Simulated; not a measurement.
# CsCdF3: the band gap up the ladder of functionals

The task here is to estimate one member of a computed series from the others.

Program: an electronic-structure code. PAW datasets, plane waves. Note: simulated data, non-magnetic, for a generated structure that need not be the stable one.

### The structure to begin with

The cell was relaxed beforehand with r2SCAN.

Space group Pm-3m (No. 221), cubic; conventional cell a = 4.476 Å, 17.94 Å³ an atom. Around Cs lie 12 F at 3.17 Å; around Cd lie 6 F at 2.24 Å; around F lie 2 Cd at 2.24 Å and 4 Cs at 3.17 Å.

The structure in full:

```xyz
5
Lattice="4.4764 0.0000 0.0000 0.0000 4.4764 0.0000 0.0000 0.0000 4.4764" Properties=species:S:1:pos:R:3 pbc="T T T"
Cs    0.0000    0.0000    0.0000
Cd    2.2382    2.2382    2.2382
F     2.2382    2.2382    0.0000
F     2.2382    0.0000    2.2382
F     0.0000    2.2382    2.2382
```

The first run:

input.yaml

```yaml
crystal:
  lattice:
    - [4.4763592038, 0.0, 0.0]
    - [0.0, 4.4763592038, 0.0]
    - [0.0, 0.0, 4.4763592038]
  atoms:
    - { symbol: Cs, position: [0.0, 0.0, 0.0] }
    - { symbol: Cd, position: [0.5, 0.5, 0.5] }
    - { symbol: F, position: [0.5, 0.5, 0.0] }
    - { symbol: F, position: [0.5, 0.0, 0.5] }
    - { symbol: F, position: [0.0, 0.5, 0.5] }
kpoints:
  mp_grid: { grid: [6, 6, 6] }
  band_path:
    path:
      - [[0.0, 0.0, 0.0], [-5.156057980307e-51, 0.5, -3.5853727265e-36], [0.5, 0.5, -1.07561181795e-35], [0.0, 0.0, 0.0], [0.5, 0.5, 0.5], [-5.156057980307e-51, 0.5, -3.5853727265e-36]]
      - [[0.5, 0.5, 0.5], [0.5, 0.5, -1.07561181795e-35]]
    npoints: 10
hamiltonian:
  xc: pbe
scf:
  occupations: { method: fermi_dirac, width: 0.02 }
  n_extra_bands: 5
output:
  forces: true
  stress: true
  eigenvalues: true
  write_density: true
  write_potential: true
  elf: true
  volumetric_format: npy
```

Started as:

```
$ dft run input.yaml --threads 4 --pin off --max-ram 7372MiB --backend cpu --events-out ev --progress --plain --runs-dir out
```

Among the steps run: PBE bands along the symmetry lines; r2SCAN at the same geometry; Single point with HSE06; Single point with PBE+SOC; PBE0 at the same geometry; LDA; DDH-PBE0 at the same geometry; Single point with LC-ωPBE.

One of the session's tables, all rows but one given; the rest of the session is left out.

```
   level  gap (eV)
     PBE      3.39
  r2SCAN      4.15
   HSE06      5.42
 PBE+SOC      3.38
    PBE0         ?
     LDA      3.08
DDH-PBE0      7.63
 LC-ωPBE     11.00
```

Estimate the missing values for PBE0.

**Answer.** gap (eV): 6.16. In the column «gap (eV)» it lies between HSE06 (5.42) and DDH-PBE0 (7.63).

Meshes: PBE 6×6×6, r2SCAN 6×6×6, HSE06 4×4×4, PBE+SOC 6×6×6, PBE0 4×4×4, LDA 6×6×6, DDH-PBE0 4×4×4, LC-ωPBE 4×4×4.

LDA gives the least gap, 3.08 eV, and LC-ωPBE the largest, 11.00 eV. PBE reaches 63 % of the HSE06 value, and r2SCAN 77 %. PBE0 lies 0.75 eV above HSE06, which differs from it by screening the long-range exchange.

Caveats from the session: Warnings in the runs' records: stress scf threshold loose, stress exchange threshold loose.

Run times: 8 timed runs behind this (inputs of 5 atoms) needed 1.8 to 65 s of wall time each (median 22 s), on 4 threads of Intel Xeon at 2.7 GHz. Among them: LDA single point, 1.8 s; PBE band structure, 2.7 s; r2SCAN single point, 4.1 s; LC-wPBE single point, 32 s; HSE06 single point, 54 s; PBE0 single point, 57 s. This isn't a like-for-like benchmark. The hosts were shared with other jobs. The program was a development build.
